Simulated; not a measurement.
Calculated electric field gradients for SiO2 under strain

The cell is a structure deposited in the COD, relaxed with PBE at fixed cell and then changed (z compressed by 3 %, ions relaxed).

```yaml
crystal:
  lattice:
    - [7.16000, 0.00000, 0.00000]
    - [0.00000, 7.16000, 0.00000]
    - [0.00000, 0.00000, 6.94520]
  atoms:
    - { symbol: Si, position: [0.24963, 0.29893, 0.24967] }
    - { symbol: Si, position: [0.25037, 0.70107, 0.74967] }
    - { symbol: Si, position: [0.74963, 0.20107, 0.75033] }
    - { symbol: Si, position: [0.75037, 0.79893, 0.25033] }
    - { symbol: Si, position: [0.04893, 0.99988, 0.99978] }
    - { symbol: Si, position: [0.45107, 0.00012, 0.49978] }
    - { symbol: Si, position: [0.54893, 0.50012, 0.00022] }
    - { symbol: Si, position: [0.95107, 0.49988, 0.50022] }
    - { symbol: O, position: [0.18174, 0.17122, 0.06932] }
    - { symbol: O, position: [0.31826, 0.82878, 0.56932] }
    - { symbol: O, position: [0.68174, 0.32878, 0.93068] }
    - { symbol: O, position: [0.81826, 0.67122, 0.43068] }
    - { symbol: O, position: [0.68211, 0.67089, 0.07040] }
    - { symbol: O, position: [0.81789, 0.32911, 0.57040] }
    - { symbol: O, position: [0.18211, 0.82911, 0.92960] }
    - { symbol: O, position: [0.31789, 0.17089, 0.42960] }
    - { symbol: O, position: [0.07955, 0.56767, 0.68002] }
    - { symbol: O, position: [0.57955, 0.93233, 0.31998] }
    - { symbol: O, position: [0.92045, 0.06767, 0.81998] }
    - { symbol: O, position: [0.42045, 0.43233, 0.18002] }
    - { symbol: O, position: [0.57834, 0.06848, 0.68026] }
    - { symbol: O, position: [0.42166, 0.56848, 0.81974] }
    - { symbol: O, position: [0.92166, 0.93152, 0.18026] }
    - { symbol: O, position: [0.07834, 0.43152, 0.31974] }
```

Atom numbers follow the list; atoms alike are taken as one site, whose name carries the number of the first.

Computed with an electronic-structure code: DFT, PBE, plane waves and PAW, scalar-relativistic, 420 eV cutoff, Γ-centred 4×4×4 k-points, Fermi–Dirac smearing 0.02 eV.

V_zz is the principal component of the electric field gradient with the largest magnitude, η = (V_xx − V_yy)/V_zz and C_Q = eQV_zz/h. ν_Q = 3|C_Q|/[2I(2I − 1)].

O-17: I = 5/2, Q = -25.58 mb. Quadrupole moments are those of Pyykkö's year-2017 table.

Task: What field gradients does the calculation give at each kind of site?

Result: 

```csv
site,atoms (order as listed),first shell,C_Q (MHz),η,ν_Q (MHz)
O9,"9, 10, 11, 12","2 Si at 1.63 Å, angle 146°",-6.01,0.18,0.902
O13,"13, 14, 15, 16","2 Si at 1.63 Å, angle 146°",-6.02,0.18,0.904
O17,"17, 18, 19, 20, 21, 22, …","2 Si at 1.63 Å, angle 146°",-6.02,0.18,0.903
```

At O9, O13 and O17 V_zz runs parallel to the line that joins its two neighbours (within 1°) in each case.

Si has no stable isotope with a ground-state quadrupole moment in the table, so these sites are left out.

The database positions were far from equilibrium, so the relaxed structure may not be the compound's real one.

The run behind this (24 atoms in its input) took 94 s of wall time on 4 threads of Intel Xeon 6975P-C (Granite Rapids), with a peak memory of 1.4 GiB. Command: `dft run input.yaml --threads 4 --pin off --max-ram 8192MiB --backend cpu --events-out ev --progress --plain --runs-dir out`. The host was shared, and the program was a development build.
